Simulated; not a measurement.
input.yaml

```yaml
crystal:
  lattice:
    - [3.9406884749, 0.0, 0.0]
    - [-1.9703442374, 3.2502250739, 0.0]
    - [0.0, 0.0, 32.0]
  atoms:
    - { symbol: Sn, position: [0.0, 0.0, 0.5] }
    - { symbol: Se, position: [0.3333333333, 0.6666666667, 0.5538707732] }
    - { symbol: Se, position: [0.3333333333, 0.6666666667, 0.4461292268] }
  periodic: [true, true, false]
basis:
  ecutwfc: 420
kpoints:
  mp_grid: { grid: [12, 12, 1] }
  band_path:
    path:
      - [0, 0, 0]
      - [0.5, 0, 0]
      - [0.3333333333333, 0.3333333333333, 0]
      - [0, 0, 0]
    npoints: 8
hamiltonian:
  xc: pbe
  dispersion: d3bj
scf:
  occupations: { method: gaussian, width: 0.1 }
output:
  forces: true
  stress: true
  eigenvalues: true
  write_density: true
  write_potential: true
  elf: true
  volumetric_format: npy
relax:
  adjacent_minimum: "off"
  f_tol: 0.01
  max_steps: 40
```

Launched with
```bash
dft run input.yaml --threads 1 --pin off --max-ram 2560MiB --backend cpu --events-out ev --progress --plain --runs-dir out
```

Computed with DFT PBE+D3(BJ), scalar-relativistic, plane waves, PAW.

Part of what the program printed, abridged:

```
Warning: output.stress: scf.convergence.dr2_threshold = 1e-7 eV (the SCF's general default) is looser than the 3e-10 eV advised for a printed stress (1e-10 eV for each atom of the cell: 3). ...
Pseudopotentials: kind: paw
Pseudopotential: Sn, paw, valence charge 14, recommended cutoff 420 eV (normal)
Pseudopotential: Se, paw, valence charge 16, recommended cutoff 420 eV (normal)
Functional definition: PBE
Crystal: 3 atoms, lattice volume = 409.860 Å³
Basis set: ecut = 420 eV, 8059 PW (Γ), exchange–correlation on 54×54×432 points (8 copies of the dense FFT grid, shifted against one another)
Bands: 28, of which v1, the nominal top of the filled ones, is band 23 counted from 1 (22 counted from 0)
Symmetry: 4 space group operations
Space group: Amm2 (ITA 38), of the structure as read, at distance tolerance 7.4e-5 Å
k-points: 43 of 144 (time reversal used)
Initial density: superposition of atomic densities (neutral atoms: chi_scale 0, normalization atom), corrected by the library's trained network
Initial wavefunctions: pseudopotential atomic-orbital guess
Functional: x = pbe(κ = 0.804, μ = 0.21951497), c = pbe(β = 0.06672455)
SCF iter   1: F=—  HF=-16963.293761 eV  |F-HF|=—  |Δ(HF+E_count)|=         —  Δρ=1.57e-3  dr2=2.07e-2  ethr=1.77e-3  ⟨swp⟩=13.5  Hψ=7759  notcnv=0
SCF iter   2: F=—  HF=-16963.294784 eV  |F-HF|=—  |Δ(HF+E_count)|=   1.02e-3  Δρ=1.23e-3  dr2=3.22e-2  ethr=4.50e-5  ⟨swp⟩=4.2  Hψ=3568  notcnv=0  defer=32
SCF iter   3: F=—  HF=-16963.287735 eV  |F-HF|=—  |Δ(HF+E_count)|=   7.05e-3  Δρ=3.48e-4  dr2=1.93e-3  ethr=4.50e-5  ⟨swp⟩=2.6  Hψ=1728  notcnv=0  defer=32
SCF iter   4: F=—  HF=-16963.287403 eV  |F-HF|=—  |Δ(HF+E_count)|=   3.32e-4  Δρ=6.83e-5  dr2=3.08e-5  ethr=4.20e-6  ⟨swp⟩=3.0  Hψ=1817  notcnv=0  defer=32
SCF iter   5: F=-16963.287390 eV  HF=-16963.287389 eV  |F-HF|=6.80e-7  |Δ(HF+E_count)|=   1.41e-5  Δρ=1.15e-5  dr2=4.32e-7  ethr=6.70e-8  ⟨swp⟩=3.0  Hψ=2493  notcnv=0  defer=32
SCF iter   6: F=-16963.287390 eV  HF=-16963.287390 eV  |F-HF|=8.72e-8  |Δ(HF+E_count)|=   6.97e-7  Δρ=3.28e-6  dr2=3.49e-8  ethr=9.39e-10  ⟨swp⟩=21.9  Hψ=13153  notcnv=0
SCF 1 converged in 6 iterations: F = -16963.287390 eV  dr2 = 3.49e-8
relax step   1: F+E_penalty+E_count = -16963.28738986 eV  Δ(F+E_penalty+E_count) = +0.000e0 eV  max|allowed force component| = 9.265e-2 eV/Å  Δτ_max = 0.0000 Å  (6 SCF iters, dr2 threshold 2.50e-6 eV, accepted)
Initial density: handed on by an earlier stage of this run
Initial wavefunctions: those handed on with the density
SCF iter   1: F=—  HF=-16963.284809 eV  |F-HF|=—  |Δ(HF+E_count)|=         —  Δρ=5.49e-4  dr2=1.12e-3  ethr=2.57e-6  ⟨swp⟩=3.0  Hψ=4242  notcnv=0  defer=33
SCF iter   2: F=—  HF=-16963.284650 eV  |F-HF|=—  |Δ(HF+E_count)|=   1.59e-4  Δρ=2.31e-4  dr2=4.89e-4  ethr=2.42e-6  ⟨swp⟩=4.0  Hψ=2966  notcnv=0  defer=33
SCF iter   3: F=—  HF=-16963.284613 eV  |F-HF|=—  |Δ(HF+E_count)|=   3.71e-5  Δρ=9.07e-5  dr2=1.70e-4  ethr=1.06e-6  ⟨swp⟩=3.1  Hψ=2431  notcnv=0  defer=33
SCF iter   4: F=—  HF=-16963.284576 eV  |F-HF|=—  |Δ(HF+E_count)|=   3.73e-5  Δρ=1.70e-5  dr2=2.29e-6  ethr=3.69e-7  ⟨swp⟩=2.8  Hψ=1517  notcnv=0  defer=33
SCF iter   5: F=—  HF=-16963.284575 eV  |F-HF|=—  |Δ(HF+E_count)|=   6.16e-7  Δρ=6.89e-6  dr2=6.32e-7  ethr=1.17e-9  ⟨swp⟩=25.7  Hψ=13913  notcnv=0
SCF iter   6: F=-16963.284575 eV  HF=-16963.284575 eV  |F-HF|=1.17e-8  |Δ(HF+E_count)|=   1.32e-7  Δρ=1.74e-6  dr2=3.73e-8  ethr=1.17e-9  ⟨swp⟩=14.4  Hψ=11183  notcnv=0
SCF iter   7: F=-16963.284575 eV  HF=-16963.284575 eV  |F-HF|=3.13e-10  |Δ(HF+E_count)|=   8.70e-9  Δρ=3.15e-7  dr2=1.82e-9  ethr=8.12e-11  ⟨swp⟩=10.7  Hψ=8400  notcnv=0
SCF 2 converged in 7 iterations: F = -16963.284575 eV  dr2 = 1.82e-9
relax step   2: F+E_penalty+E_count = -16963.28457495 eV  Δ(F+E_penalty+E_count) = +2.815e-3 eV  max|allowed force component| = 2.212e-1 eV/Å  Δτ_max = 0.0267 Å  (7 SCF iters, dr2 threshold 5.37e-7 eV, rejected (line search))
SCF iter   1: F=—  HF=-16963.288495 eV  |F-HF|=—  |Δ(HF+E_count)|=         —  Δρ=3.65e-4  dr2=5.06e-4  ethr=1.08e-5  ⟨swp⟩=3.0  Hψ=2602  notcnv=0  defer=33
SCF iter   2: F=—  HF=-16963.288416 eV  |F-HF|=—  |Δ(HF+E_count)|=   7.89e-5  Δρ=1.61e-4  dr2=2.30e-4  ethr=1.10e-6  ⟨swp⟩=3.0  Hψ=2637  notcnv=0  defer=32
SCF iter   3: F=—  HF=-16963.288366 eV  |F-HF|=—  |Δ(HF+E_count)|=   5.09e-5  Δρ=5.69e-5  dr2=6.78e-5  ethr=5.00e-7  ⟨swp⟩=3.9  Hψ=2578  notcnv=0  defer=32
SCF iter   4: F=—  HF=-16963.288417 eV  |F-HF|=—  |Δ(HF+E_count)|=   5.18e-5  Δρ=1.03e-5  dr2=7.37e-7  ethr=1.47e-7  ⟨swp⟩=2.7  Hψ=1609  notcnv=0  defer=32
SCF iter   5: F=—  HF=-16963.288417 eV  |F-HF|=—  |Δ(HF+E_count)|=   2.54e-7  Δρ=4.31e-6  dr2=2.73e-7  ethr=2.17e-10  ⟨swp⟩=24.1  Hψ=13373  notcnv=0
SCF iter   6: F=-16963.288417 eV  HF=-16963.288417 eV  |F-HF|=4.48e-9  |Δ(HF+E_count)|=   5.48e-8  Δρ=1.32e-6  dr2=2.20e-8  ethr=2.17e-10  ⟨swp⟩=11.3  Hψ=9637  notcnv=0
SCF 3 converged in 6 iterations: F = -16963.288417 eV  dr2 = 2.20e-8
relax step   3: F+E_penalty+E_count = -16963.28841703 eV  Δ(F+E_penalty+E_count) = -1.027e-3 eV  max|allowed force component| = 3.150e-2 eV/Å  Δτ_max = 0.0087 Å  (6 SCF iters, accepted)
SCF iter   1: F=—  HF=-16963.288475 eV  |F-HF|=—  |Δ(HF+E_count)|=         —  Δρ=1.13e-4  dr2=2.99e-5  ethr=5.72e-7  ⟨swp⟩=3.4  Hψ=2835  notcnv=0  defer=31
SCF iter   2: F=—  HF=-16963.288537 eV  |F-HF|=—  |Δ(HF+E_count)|=   6.17e-5  Δρ=5.24e-5  dr2=1.23e-5  ethr=6.50e-8  ⟨swp⟩=3.0  Hψ=2364  notcnv=0  defer=31
SCF iter   3: F=—  HF=-16963.288533 eV  |F-HF|=—  |Δ(HF+E_count)|=   4.39e-6  Δρ=1.29e-5  dr2=9.29e-7  ethr=2.68e-8  ⟨swp⟩=2.7  Hψ=1800  notcnv=0  defer=31
SCF iter   4: F=-16963.288532 eV  HF=-16963.288532 eV  |F-HF|=1.69e-9  |Δ(HF+E_count)|=   3.20e-7  Δρ=1.88e-6  dr2=2.70e-8  ethr=2.17e-10  ⟨swp⟩=19.3  Hψ=12432  notcnv=0
SCF 4 converged in 4 iterations: F = -16963.288532 eV  dr2 = 2.70e-8
relax step   4: F+E_penalty+E_count = -16963.28853248 eV  Δ(F+E_penalty+E_count) = -1.155e-4 eV  max|allowed force component| = 6.356e-4 eV/Å  Δτ_max = 0.0048 Å  (4 SCF iters, accepted)
SCF converged after 4 iterations
Free energy (F): -16963.288532 eV
Harris-Foulkes:  -16963.288532 eV  (|F-HF|=1.69e-9)
Internal energy: -16963.285354 eV  (E = F + TS)
E sigma→0 (E₀):  -16963.286943 eV
Entropy (-TS):   -0.003179 eV (-1.060 meV/atom)
Fermi energy:    -5.729368 eV
--- Per-component energies (eV) ---
  E_band       = -1505.152626
  E_kinetic    = 421.793902
  E_local      = -99527.936864  (includes V_loc(G=0)·N_el)
  E_nonlocal   = -1222.506977
  E_hartree    = 49518.235514
  E_xc         = -588.197448
  E_vxc        = -288.973980  (∫ρ·V_xc dr)
  E_paw        = -7963.048465  (= ΣΔE_a)
  E_vpaw       = 75.982654  (= ΣTr[D̂ρ^β])
  E_aug_tail   = -0.001182  (compensation charges beyond the density's cutoff)
  E_ewald      = 42399.100519
  E_disp       = -0.724351  (pairwise vdW)
  E_smearing   = -0.003179  (= −TS)
--- Forces (eV/Å), atoms counted from 1 ---
  atom   1  Sn     0.00000000    -0.00059405     0.00000000
  atom   2  Se     0.00000000     0.00028815     0.00063563
  atom   3  Se     0.00000000     0.00028815    -0.00063563
--- 2D stress c σ (N/m, compression-positive) ---
       -3.136493       0.000000       0.000000
        0.000000      -1.019844       0.000000
        0.000000       0.000000       0.000000
  P = ½ c Tr σ = -2.0782 N/m
--- Band table (eV; the first three rows and the last of 43) ---
  k-point 0: bands = ["-52.8230", "-52.8230", "-52.8226", "-52.8226", "-52.7754", "-52.7751", "-52.7688", "-52.7684", "-52.7557", "-52.7544", "-27.4622", "-27.4525", "-27.3828", "-27.3822", "-27.3779", "-19.3325", "-18.1665", "-12.1183", "-7.2987", "-6.7316", "-6.4909", "-5.8793", "-5.6781", "-5.3831", "-2.3374", "-1.9635 (-1.9635°)", "-1.5321", "-0.5352"]
  k-point 1: bands = ["-52.8230", "-52.8230", "-52.8226", "-52.8226", "-52.7754", "-52.7751", "-52.7688", "-52.7685", "-52.7557", "-52.7544", "-27.4587", "-27.4534", "-27.3850", "-27.3812", "-27.3784", "-19.2678", "-18.1181", "-12.1123", "-7.2801", "-7.1225", "-6.8793", "-6.0682", "-5.9407", "-4.9310", "-1.9442", "-1.8831 (-1.8831°)", "-1.8009", "-0.4265"]
  k-point 2: bands = ["-52.8230", "-52.8230", "-52.8225", "-52.8225", "-52.7754", "-52.7751", "-52.7688", "-52.7685", "-52.7556", "-52.7543", "-27.4563", "-27.4492", "-27.3924", "-27.3800", "-27.3765", "-19.0808", "-17.9814", "-12.1223", "-8.0677", "-7.4259", "-7.2326", "-6.6408", "-6.0997", "-4.6368", "-2.3595", "-1.4628 (-1.4628°)", "-1.3090", "-0.2148"]
  k-point 42: bands = ["-52.8228", "-52.8227", "-52.8224", "-52.8224", "-52.7755", "-52.7752", "-52.7689", "-52.7685", "-52.7555", "-52.7542", "-27.4542", "-27.4310", "-27.4094", "-27.3940", "-27.3597", "-18.2127", "-17.4242", "-12.8408", "-9.4190", "-9.1180", "-9.0597", "-7.4110", "-6.1443", "-4.7214", "-2.7728", "-0.6456", "-0.1712", "1.5959"]
  ° read free of the cell's end (the report's vacuum.weakly_bound_levels)
--- Relaxed structure (4 steps of the walk, 3 accepted, 0 SCFs on fresh bases) ---
  F+E_penalty+E_count = -16963.28853248 eV   max|allowed force component| = 6.356e-4 eV/Å
  cell:  # Å, volume = 409.8600 Å³
    - [3.9406884749, 0.0, 0.0]
    - [-1.97034423, 3.25022507, 0.0]
    - [0.0, 0.0, 32.0]
  atoms:
    - { symbol: Sn, position: [-0.00138929, -0.00277858, 0.5] }
    - { symbol: Se, position: [0.33402797, 0.66805595, 0.55360980] }
    - { symbol: Se, position: [0.33402797, 0.66805595, 0.44639019] }
```

The relaxation met its thresholds.

Time: 2.7 min on 1 thread of AMD EPYC 7R13 Processor (Zen 3) (shared host), peak memory 0.83 GiB.